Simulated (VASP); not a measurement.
# AlAs in VASP: one cell, several levels of theory, part 2 of 2

VASP 6.6.1, plane waves, PAW. The steps go on from the part before.

### Step 3. Single point with r2SCAN

Input file INCAR:

```
ENCUT = 520.000000
SIGMA = 0.010000
EDIFF = 1.00e-07
ALGO = Normal
METAGGA = R2SCAN
PREC = Accurate
IBRION = -1
ISIF = 2
ISMEAR = 0
NBANDS = 11
NELM = 120
NSW = 0
LASPH = .TRUE.
LCHARG = .FALSE.
LWAVE = .FALSE.
LREAL = .FALSE.
```

Input file KPOINTS:

```
KPOINTS created by Atomic Simulation Environment
0
Gamma
8 8 8
0 0 0
```

Input file KPOINTS_OPT:

```
special points
7
Reciprocal
0.0000000000 0.0000000000 0.0000000000 1
-0.5000000000 -0.5000000000 0.0000000000 1
-0.3750000000 -0.3750000000 0.2500000000 1
-0.3750000000 0.0000000000 0.3750000000 1
0.0000000000 0.0000000000 0.5000000000 1
-0.5000000000 -0.2500000000 0.2500000000 1
0.0000000000 0.5000000000 0.5000000000 1
```

Input file POSCAR:

```
Al As
 1.0000000000000000
     0.0000000000000000    2.7537568984999998    2.9173748616999999
     2.7537568984999998    0.0000000000000000    2.9173748616999999
     2.7537568984999998    2.7537568984999998    0.0000000000000000
 Al  As
   1   1
Cartesian
  0.0000000000000000  0.0000000000000000  0.0000000000000000
  1.3768784492499999  1.3768784492499999  1.4586874308499997
```

Launch:

```console
mpirun -np 1 vasp_std
```

Standard output, without the iteration lines:

```text
POSCAR found type information on POSCAR AlAs
 POSCAR found :  2 types and       2 ions
 -----------------------------------------------------------------------------
|                                                                             |
|                                                                             |
|     You enforced a specific xc type in the INCAR file but a different       |
|     I HOPE YOU KNOW WHAT YOU ARE DOING!                                     |
|                                                                             |
 -----------------------------------------------------------------------------

 LDA part: xc-table for (None), standard interpolation
 POSCAR, INCAR and KPOINTS ok, starting setup
 FFT: planning ... GRIDC
 FFT: planning ... GRID_SOFT
 FFT: planning ... GRID
 WAVECAR not read
 entering main loop
 Start KPOINTS_OPT (optional k-point list driver)
k-point batch [1-7\7]
```

OSZICAR:

```text
N       E                     dE             d eps       ncg     rms          rms(c)
DAV:   1     0.375415578516E+00    0.37542E+00   -0.29971E+03  1298   0.554E+02
DAV:   2    -0.228491492492E+02   -0.23225E+02   -0.21795E+02  1637   0.925E+01
DAV:   3    -0.238905878860E+02   -0.10414E+01   -0.10393E+01  1673   0.193E+01
DAV:   4    -0.238985685238E+02   -0.79806E-02   -0.79800E-02  1503   0.200E+00
DAV:   5    -0.238987225301E+02   -0.15401E-03   -0.15401E-03  1644   0.274E-01    0.446E+00
DAV:   6    -0.226550673851E+02    0.12437E+01   -0.63257E-01  1475   0.357E+00    0.260E+00
DAV:   7    -0.226568950586E+02   -0.18277E-02   -0.18893E-01  1423   0.203E+00    0.105E+00
DAV:   8    -0.226629965619E+02   -0.61015E-02   -0.11715E-02  1605   0.681E-01    0.204E-01
DAV:   9    -0.226628467576E+02    0.14980E-03   -0.14663E-03  1527   0.166E-01    0.134E-01
DAV:  10    -0.226628830299E+02   -0.36272E-04   -0.11753E-04  1508   0.836E-02    0.405E-02
DAV:  11    -0.226628804164E+02    0.26135E-05   -0.68597E-06  1504   0.128E-02    0.221E-02
DAV:  12    -0.226628811417E+02   -0.72522E-06   -0.42821E-06  1509   0.864E-03    0.434E-03
DAV:  13    -0.226628813168E+02   -0.17512E-06   -0.51695E-07  1457   0.314E-03    0.586E-04
DAV:  14    -0.226628812533E+02    0.63504E-07   -0.17211E-08   820   0.828E-04
   1 F= -.22662881E+02 E0= -.22662881E+02  d E =-.384857E-65
       N       E                     dE             ncg
DAV:   1     0.622926849799E+03   -0.14939E+04      154
DAV:   2     0.451105183047E+03   -0.17182E+03      191
DAV:   3     0.445028934673E+03   -0.60762E+01      205
DAV:   4     0.445001050183E+03   -0.27884E-01      200
DAV:   5     0.445000619158E+03   -0.43102E-03      195
DAV:   6     0.445000606409E+03   -0.12748E-04      213
DAV:   7     0.445000606020E+03   -0.38926E-06      192
DAV:   8     0.445000606007E+03   -0.12922E-07      176
```

Parts of OUTCAR:

```text
k-points           NKPTS =     59   k-points in BZ     NKDIM =     59   number of bands    NBANDS=     11

   NELECT =       8.0000    total number of electrons

   dimension x,y,z NGX =    30 NGY =   30 NGZ =   30
   dimension x,y,z NGXF=    60 NGYF=   60 NGZF=   60

  energy-cutoff  :      520.00
  volume of cell :       44.25
      direct lattice vectors                 reciprocal lattice vectors
     0.000000000  2.753756898  2.917374862    -0.181570131  0.181570131  0.171386957
     2.753756898  0.000000000  2.917374862     0.181570131 -0.181570131  0.171386957
     2.753756898  2.753756898  0.000000000     0.181570131  0.181570131 -0.171386957

 k-points in reciprocal lattice and weights: KPOINTS created by Atomic Simulation Env
   0.00000000  0.00000000  0.00000000       0.002
   0.12500000  0.00000000  0.00000000       0.016
   0.25000000  0.00000000  0.00000000       0.016
   0.37500000  0.00000000  0.00000000       0.016
   0.50000000  0.00000000  0.00000000       0.008
   0.12500000  0.12500000  0.00000000       0.004
   0.25000000  0.12500000  0.00000000       0.016
   0.37500000  0.12500000  0.00000000       0.016
[... 51 more k-points ...]

 E-fermi :   4.1125

 k-point     1 :       0.0000    0.0000    0.0000
  band No.  band energies     occupation
      1      -8.5799      2.00000
      2       3.6625      2.00000
      3       3.9942      2.00000
      4       3.9942      2.00000
      5       6.7720      0.00000
      6       8.6221      0.00000
      7       8.6221      0.00000
      8       8.7159      0.00000
      9      12.8437      0.00000
     10      13.7863      0.00000
     11      14.0186      0.00000

 k-point     2 :       0.1250    0.0000    0.0000
  band No.  band energies     occupation
      1      -8.4143      2.00000
      2       2.4768      2.00000
      3       3.5874      2.00000
      4       3.8548      2.00000
      5       7.3922      0.00000
      6       8.8785      0.00000
      7       8.9336      0.00000
      8       9.2419      0.00000
      9      12.3909      0.00000
     10      13.2843      0.00000
     11      14.4937      0.00000

 k-point     3 :       0.2500    0.0000    0.0000
  band No.  band energies     occupation
      1      -7.9537      2.00000
      2       0.4224      2.00000
      3       3.1861      2.00000
      4       3.5780      2.00000
      5       7.0827      0.00000
      6       9.1895      0.00000
      7       9.4036      0.00000
      8      11.1004      0.00000
      9      12.6552      0.00000
     10      12.9195      0.00000
     11      14.2577      0.00000

 k-point     4 :       0.3750    0.0000    0.0000
  band No.  band energies     occupation
      1      -7.3543      2.00000
      2      -1.2376      2.00000
      3       2.8691      2.00000
      4       3.3574      2.00000
      5       6.6853      0.00000
      6       8.9984      0.00000
      7       9.3725      0.00000
      8      12.3648      0.00000
      9      14.0727      0.00000
     10      14.0936      0.00000
     11      14.9367      0.00000

 k-point     5 :       0.5000    0.0000    0.0000
  band No.  band energies     occupation
      1      -7.0315      2.00000
      2      -1.9254      2.00000
      3       2.7532      2.00000
      4       3.2778      2.00000
      5       6.5380      0.00000
      6       8.8743      0.00000
      7       9.2606      0.00000
      8      12.3761      0.00000
      9      15.9025      0.00000
     10      16.0721      0.00000
     11      16.5397      0.00000

 k-point     6 :       0.1250    0.1250    0.0000
  band No.  band energies     occupation
      1      -8.3739      2.00000
      2       2.3790      2.00000
      3       3.5134      2.00000
      4       3.5134      2.00000
      5       8.0556      0.00000
      6       8.1549      0.00000
      7       9.4648      0.00000
      8       9.4648      0.00000
      9      11.2164      0.00000
     10      14.2924      0.00000
     11      14.7782      0.00000

 k-point     7 :       0.2500    0.1250    0.0000
  band No.  band energies     occupation
      1      -8.0223      2.00000
      2       0.9212      2.00000
      3       2.9835      2.00000
      4       3.1489      2.00000
      5       7.8979      0.00000
      6       8.6702      0.00000
      7       9.9039      0.00000
      8      10.1893      0.00000
      9      11.8198      0.00000
     10      14.1325      0.00000
     11      15.5912      0.00000

 k-point     8 :       0.3750    0.1250    0.0000
  band No.  band energies     occupation
      1      -7.4592      2.00000
      2      -0.7027      2.00000
      3       2.3433      2.00000
      4       2.9571      2.00000
      5       7.6641      0.00000
      6       8.6557      0.00000
      7      10.2847      0.00000
      8      11.0164      0.00000
      9      13.7427      0.00000
     10      14.8662      0.00000
     11      15.2010      0.00000

 k-point     9 :       0.5000    0.1250    0.0000
  band No.  band energies     occupation
      1      -6.9849      2.00000
      2      -1.7196      2.00000
      3       1.8914      2.00000
      4       2.9985      2.00000
      5       7.5491      0.00000
      6       8.5445      0.00000
      7       9.9328      0.00000
      8      12.6949      0.00000
      9      14.3476      0.00000
     10      16.0163      0.00000
     11      16.2987      0.00000

 k-point    10 :      -0.3750    0.1250    0.0000
  band No.  band energies     occupation
      1      -7.0679      2.00000
      2      -1.5277      2.00000
      3       1.7487      2.00000
      4       3.2485      2.00000
      5       7.6230      0.00000
      6       8.8062      0.00000
      7       9.6942      0.00000
      8      12.4334      0.00000
      9      13.6473      0.00000
     10      14.5205      0.00000
     11      16.8015      0.00000

 k-point    11 :      -0.2500    0.1250    0.0000
  band No.  band energies     occupation
      1      -7.6082      2.00000
      2      -0.2403      2.00000
      3       1.9618      2.00000
      4       3.6104      2.00000
      5       7.8910      0.00000
      6       9.2066      0.00000
      7       9.5289      0.00000
      8      10.8594      0.00000
      9      12.1528      0.00000
     10      14.4540      0.00000
     11      15.7825      0.00000

[... the tables of k-points 12 to 59 left out ...]

  Total        1.0894040      1.0894040     -0.0090220      0.0000000      0.0000000      0.0000000
  in kB       39.4481031     39.4481031     -0.3266936      0.0000000      0.0000000      0.0000000
  external PRESSURE =      26.1898375 kB  Pullay stress =       0.0000000 kB

 POSITION                                       TOTAL-FORCE (eV/Angst)
 -----------------------------------------------------------------------------------
      0.00000      0.00000      0.00000         0.000000      0.000000      0.000000
      1.37688      1.37688      1.45869        -0.000000     -0.000000      0.000000
 -----------------------------------------------------------------------------------
    total drift:                                0.000000      0.000000     -0.000000

  FREE ENERGIE OF THE ION-ELECTRON SYSTEM (eV)
  ---------------------------------------------------
  free  energy   TOTEN  =       -22.6628812533 eV

  energy  without entropy=      -22.6628812533  energy(sigma->0) =      -22.66288125
```

Run time: 1.9 min. Hardware: 1 MPI rank of Intel Xeon Platinum 8488C, shared host; peak memory 0.19 GiB.

The levels at the points of KPOINTS_OPT are read from vasprun.xml.

Near the gap, in eV above the top of the last filled band v; c is the band after it:

```csv
point,v−1,v,c,c+1
Γ,0.00,0.00,2.78,4.63
X,-2.12,-2.12,1.86,2.96
U,-3.69,-1.72,2.81,5.88
K,-3.70,-2.15,2.37,5.14
L,-1.24,-0.72,2.54,4.88
W,-3.45,-3.06,4.79,6.22
```

The r2SCAN gap is 1.54 eV and indirect (Γ to (0.00, 0.50, 0.50)), with 2.78 eV as the least direct one. Pressure: 2.62 GPa; the forces vanish within 0.01 eV/Å.

### Step 4. Results

The summary covers parts 1 to 2.

```
 level  gap (eV)  pressure (GPa)
   PBE      1.19            4.72
r2SCAN      1.54            2.62
```

**Reading.** The gap runs from 1.19 eV (PBE) to 1.54 eV (r2SCAN). The pressure is highest with PBE (4.7 GPa) and lowest with r2SCAN (2.6 GPa), which orders the cells that they would relax to.
